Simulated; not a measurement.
Input and steps of a relaxation of cell and atoms on a MoSe2 bilayer, stacking AA' (a PAW code, r2SCAN+rVV10). It starts from the PBE-D3(BJ) minimum.

```yaml
crystal:
  lattice:
    - [3.2802302923, 0.0, 0.0]
    - [-1.6401151461, 2.8407627634, 0.0]
    - [0.0, 0.0, 44.2954452752]
  atoms:
    - { symbol: Mo, position: [0.3333333333, 0.6666666667, 0.2440337083] }
    - { symbol: Se, position: [0.6666666667, 0.3333333333, 0.2818326205] }
    - { symbol: Se, position: [0.6666666667, 0.3333333333, 0.2062283286] }
    - { symbol: Mo, position: [0.6666666667, 0.3333333333, 0.3880854594] }
    - { symbol: Se, position: [0.3333333333, 0.6666666667, 0.4258908391] }
    - { symbol: Se, position: [0.3333333333, 0.6666666667, 0.3502865472] }
  periodic: [true, true, false]
kpoints:
  mp_grid: { grid: [12, 12, 1] }
hamiltonian:
  xc: r2scan
  dispersion: rvv10
scf:
  occupations: { method: fermi_dirac, width: 0.02 }
relax:
  f_tol: 0.005
  cell: {}
```

The trajectory has 6 recorded frames, each with positions in Å and forces in eV/Å. The last, and any step after a large change of cell, is solved on a basis re-selected at its cell; pressure is positive in compression.

Step 1: energy 0.0 meV/atom from step 1, largest force component 0.240 eV/Å
```xyz
6
Lattice="3.2802 0.0000 0.0000 -1.6401 2.8408 0.0000 0.0000 0.0000 44.2954" Properties=species:S:1:pos:R:3:forces:R:3 pbc="T T F"
Mo    0.0000    1.8938   10.8096    0.0000    0.0000   -0.0556
Se    1.6401    0.9469   12.4839    0.0000    0.0000   -0.2404
Se    1.6401    0.9469    9.1350    0.0000    0.0000    0.1680
Mo    1.6401    0.9469   17.1904    0.0000    0.0000    0.0556
Se    0.0000    1.8938   18.8650    0.0000    0.0000   -0.1680
Se    0.0000    1.8938   15.5161    0.0000    0.0000    0.2404
```

Step 2 (rejected): energy +4.0 meV/atom from step 1, largest force component 0.510 eV/Å
```xyz
6
Lattice="3.3387 0.0000 0.0000 -1.6694 2.8914 0.0000 0.0000 0.0000 44.2954" Properties=species:S:1:pos:R:3:forces:R:3 pbc="T T F"
Mo    0.0000    1.9276   10.6713    0.0000    0.0000    0.0119
Se    1.6694    0.9638   12.2916    0.0000    0.0000    0.5101
Se    1.6694    0.9638    9.0523    0.0000    0.0000   -0.4664
Mo    1.6694    0.9638   17.3287    0.0000    0.0000   -0.0119
Se    0.0000    1.9276   18.9477    0.0000    0.0000    0.4664
Se    0.0000    1.9276   15.7084    0.0000    0.0000   -0.5101
```

Step 3: energy -4.0 meV/atom from step 1, largest force component 0.028 eV/Å
```xyz
6
Lattice="3.3024 0.0000 0.0000 -1.6512 2.8600 0.0000 0.0000 0.0000 44.2954" Properties=species:S:1:pos:R:3:forces:R:3 pbc="T T F"
Mo    0.0000    1.9066   10.7346    0.0000    0.0000   -0.0170
Se    1.6512    0.9533   12.3911    0.0000    0.0000    0.0282
Se    1.6512    0.9533    9.0788    0.0000    0.0000   -0.0235
Mo    1.6512    0.9533   17.2654    0.0000    0.0000    0.0170
Se    0.0000    1.9066   18.9212    0.0000    0.0000    0.0235
Se    0.0000    1.9066   15.6089    0.0000    0.0000   -0.0282
```

Step 4: energy -4.0 meV/atom from step 1, largest force component 0.025 eV/Å
```xyz
6
Lattice="3.3057 0.0000 0.0000 -1.6528 2.8628 0.0000 0.0000 0.0000 44.2954" Properties=species:S:1:pos:R:3:forces:R:3 pbc="T T F"
Mo    0.0000    1.9085   10.7222    0.0000    0.0000    0.0021
Se    1.6528    0.9543   12.3812    0.0000    0.0000   -0.0253
Se    1.6528    0.9543    9.0650    0.0000    0.0000    0.0209
Mo    1.6528    0.9543   17.2778    0.0000    0.0000   -0.0021
Se    0.0000    1.9085   18.9350    0.0000    0.0000   -0.0209
Se    0.0000    1.9085   15.6188    0.0000    0.0000    0.0253
```

Step 5: energy -4.0 meV/atom from step 1, largest force component 0.000 eV/Å
```xyz
6
Lattice="3.3043 0.0000 0.0000 -1.6522 2.8616 0.0000 0.0000 0.0000 44.2954" Properties=species:S:1:pos:R:3:forces:R:3 pbc="T T F"
Mo    0.0000    1.9078   10.7202    0.0000    0.0000   -0.0003
Se    1.6522    0.9539   12.3783    0.0000    0.0000    0.0000
Se    1.6522    0.9539    9.0638    0.0000    0.0000    0.0001
Mo    1.6522    0.9539   17.2798    0.0000    0.0000    0.0003
Se    0.0000    1.9078   18.9362    0.0000    0.0000   -0.0001
Se    0.0000    1.9078   15.6217    0.0000    0.0000    0.0000
```

Step 6: energy -4.1 meV/atom from step 1, largest force component 0.000 eV/Å
```xyz
6
Lattice="3.3043 0.0000 0.0000 -1.6522 2.8616 0.0000 0.0000 0.0000 44.2954" Properties=species:S:1:pos:R:3:forces:R:3 pbc="T T F"
Mo    0.0000    1.9078   10.7202    0.0000    0.0000   -0.0003
Se    1.6522    0.9539   12.3783    0.0000    0.0000    0.0000
Se    1.6522    0.9539    9.0638    0.0000    0.0000    0.0001
Mo    1.6522    0.9539   17.2798    0.0000    0.0000    0.0003
Se    0.0000    1.9078   18.9362    0.0000    0.0000   -0.0001
Se    0.0000    1.9078   15.6217    0.0000    0.0000    0.0000
```

In 5 steps the area changed by +1.5 %; between the first SCF and the last, each on a basis chosen for its cell, the energy fell by 4.1 meV an atom. At the end: in-plane lattice: a = 3.304 Å, b = 3.304 Å, γ = 120.0°; thickness between the outer nuclei 9.87 Å. Mo has 6 Se at 2.53 Å; Se has 3 Mo at 2.53 Å.

Command: `dft run input.yaml --threads 4 --pin off --max-ram 5529MiB --backend cpu --events-out ev --progress --plain --runs-dir out`. Wall time 80 s on 4 threads of Intel(R) Xeon(R) 6975P-C (Granite Rapids), with other jobs on the host, load about 0.1 per core; peak host memory 2.3 GiB.

The structure was generated, not taken from experiment, and needn't be the ground state; spin polarisation is off.
